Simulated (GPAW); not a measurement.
## CrN in GPAW: convergence with smearing width (eV)

Input of the first run (smearing width (eV) 0.5); the others differ in this setting and in those tied to it:

Contents of run.py:

```python
from ase import Atoms
from ase.dft.bandgap import bandgap
from ase.io import write
from ase.units import GPa
from gpaw import GPAW, PW, setup_paths

setup_paths.insert(0, '.')

atoms = Atoms(['Cr', 'N'],
              cell=[[2.60647773, 0.0, 0.0],
                    [0.0, 2.60647773, 0.0],
                    [0.0, 0.0, 2.60647773]],
              scaled_positions=[[0.0, 0.0, 0.0],
                                [0.5, 0.5, 0.5]],
              pbc=True)
atoms.set_initial_magnetic_moments([3.0, 0.0])

calc = GPAW(mode=PW(800),
            xc='PBEsol',
            kpts={'size': (10, 10, 10), 'gamma': True},
            occupations={'name': 'marzari-vanderbilt', 'width': 0.5},
            nbands=15,
            convergence={'density': 1e-05, 'energy': 1e-05},
            maxiter=100,
            txt='gpaw.txt')
atoms.calc = calc
energy = atoms.get_potential_energy()
forces = atoms.get_forces()
stress = atoms.get_stress()
calc.write('gs.gpw')
write('result.traj', atoms)
print(f'Energy: {energy:.6f} eV')
print('Forces (eV/A):')
print(forces.round(4))
print('Stress (GPa):', (stress / GPa).round(3))
print('Moments:', calc.get_magnetic_moments().round(3))
print('Fermi level:', round(calc.get_fermi_level(), 4), 'eV')
print(f'Gap: {bandgap(calc)[0]:.4f} eV, direct: {bandgap(calc, direct=True)[0]:.4f} eV')
```

Potentials or basis: PAW data sets generated in the run's folder for this functional, pw.

The run is started by

```bash
$ gpaw-setup -f PBEsol Cr N
$ OMP_NUM_THREADS=1 python run.py
```

The cell comes from a database or a generator and needn't be the stable form of this composition.

Hardware: 1 thread of Arm Neoverse V2, with other jobs on the host.

Task: The values tried are 0.5, 0.3, 0.2, 0.15, 0.1, 0.05, 0.025, 0.01, loosest first. From which on does the largest site moment stay within 0.02 μB of the tightest run that finished?

Result: From 0.2 on.

```csv
smearing width (eV),"energy less the tightest run, at zero smearing (meV/atom)",pressure (GPa),largest site moment (μB),SCF cycles,CPU time (s),peak memory (GiB)
0.5,3.31,-36.89,1.15,13,37,0.17
0.3,-0.18,-36.59,1.22,13,37,0.17
0.2,-1.89,-36.07,1.24,14,39,0.17
0.15,-1.64,-35.88,1.25,14,39,0.17
0.1,-0.92,-35.84,1.25,15,41,0.17
0.05,-0.13,-35.94,1.25,16,42,0.17
0.025,0.01,-36.05,1.24,16,42,0.17
0.01,0.00,-36.10,1.24,18,47,0.17
```

Against the tightest run, the energy stays within 1 meV/atom from 0.1 on; the pressure stays within 0.1 GPa from 0.025 on. Narrower smearing needs a denser k mesh, so at a fixed mesh the narrowest width isn't the most accurate. The tightest run that finished is the yardstick and may itself not be fully converged.

Caveat, for the tightest run too: the pressure on the cell as given is tens of GPa; this smearing can pin the Fermi level at a band edge; a cell with one magnetic atom can't hold antiferromagnetic order, which such compounds often take.
